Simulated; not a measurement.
Level of theory: DFT PBE, scalar-relativistic, plane waves, PAW. Several structures of GeCl3 were relaxed, and the powder pattern of one of them was computed from 10° to 70° in 2θ (λ = 1.5406 Å; lines under 1 % are left out).

Cu Kα1 powder pattern (kinematic, no thermal factors).
2θ (°) (relative intensity): 20.18 (9), 22.46 (15), 28.68 (100), 34.98 (1), 36.73 (10), 40.72 (71), 41.01 (35), 45.85 (3), 46.12 (3), 47.26 (3), 54.98 (2), 55.75 (2), 56.22 (3), 59.17 (43), 59.40 (11), 63.90 (2), 64.33 (2), 67.27 (14)

Task: Which structure gives it?
A.

```cif
data_structure
_symmetry_space_group_name_H-M 'Pm-3m'
_symmetry_Int_Tables_number 221
_cell_length_a 4.4137
_cell_length_b 4.4137
_cell_length_c 4.4137
_cell_angle_alpha 90.000
_cell_angle_beta 90.000
_cell_angle_gamma 90.000
_cell_volume 85.98
loop_
_atom_site_label
_atom_site_type_symbol
_atom_site_symmetry_multiplicity
_atom_site_Wyckoff_symbol
_atom_site_fract_x
_atom_site_fract_y
_atom_site_fract_z
_atom_site_occupancy
Ge1 Ge 1 a 0.00000 0.00000 0.00000 1
Cl1 Cl 3 c 0.00000 0.50000 0.50000 1
```

B.

```cif
data_structure
_symmetry_space_group_name_H-M 'P4/mmm'
_symmetry_Int_Tables_number 123
_cell_length_a 5.4042
_cell_length_b 5.4042
_cell_length_c 3.5311
_cell_angle_alpha 90.000
_cell_angle_beta 90.000
_cell_angle_gamma 90.000
_cell_volume 103.13
loop_
_atom_site_label
_atom_site_type_symbol
_atom_site_symmetry_multiplicity
_atom_site_Wyckoff_symbol
_atom_site_fract_x
_atom_site_fract_y
_atom_site_fract_z
_atom_site_occupancy
Ge1 Ge 1 c 0.50000 0.50000 0.00000 1
Cl1 Cl 2 f 0.00000 0.50000 0.00000 1
Cl2 Cl 1 a 0.00000 0.00000 0.00000 1
```

C.

```cif
data_structure
_symmetry_space_group_name_H-M 'Im-3m'
_symmetry_Int_Tables_number 229
_cell_length_a 5.7956
_cell_length_b 5.7956
_cell_length_c 5.7956
_cell_angle_alpha 90.000
_cell_angle_beta 90.000
_cell_angle_gamma 90.000
_cell_volume 194.67
loop_
_atom_site_label
_atom_site_type_symbol
_atom_site_symmetry_multiplicity
_atom_site_Wyckoff_symbol
_atom_site_fract_x
_atom_site_fract_y
_atom_site_fract_z
_atom_site_occupancy
Ge1 Ge 2 a 0.00000 0.00000 0.00000 1
Cl1 Cl 6 b 0.50000 0.00000 0.00000 1
```

D.

```cif
data_structure
_symmetry_space_group_name_H-M 'I4/mmm'
_symmetry_Int_Tables_number 139
_cell_length_a 6.2193
_cell_length_b 6.2193
_cell_length_c 5.1253
_cell_angle_alpha 90.000
_cell_angle_beta 90.000
_cell_angle_gamma 90.000
_cell_volume 198.25
loop_
_atom_site_label
_atom_site_type_symbol
_atom_site_symmetry_multiplicity
_atom_site_Wyckoff_symbol
_atom_site_fract_x
_atom_site_fract_y
_atom_site_fract_z
_atom_site_occupancy
Ge1 Ge 2 b 0.00000 0.00000 0.50000 1
Cl1 Cl 4 d 0.00000 0.50000 0.25000 1
Cl2 Cl 2 a 0.00000 0.00000 0.00000 1
```

Result: D. Its strongest line, at 2θ = 28.68°, has d = λ/(2 sin θ) = 3.110 Å and is the (2 0 0) reflection of the conventional I4/mmm cell with a = 6.219 Å, c = 5.125 Å. The others have their strongest lines at 35.2° (A); 25.2° (B); 30.8° (C).

The cells needn't be stable.
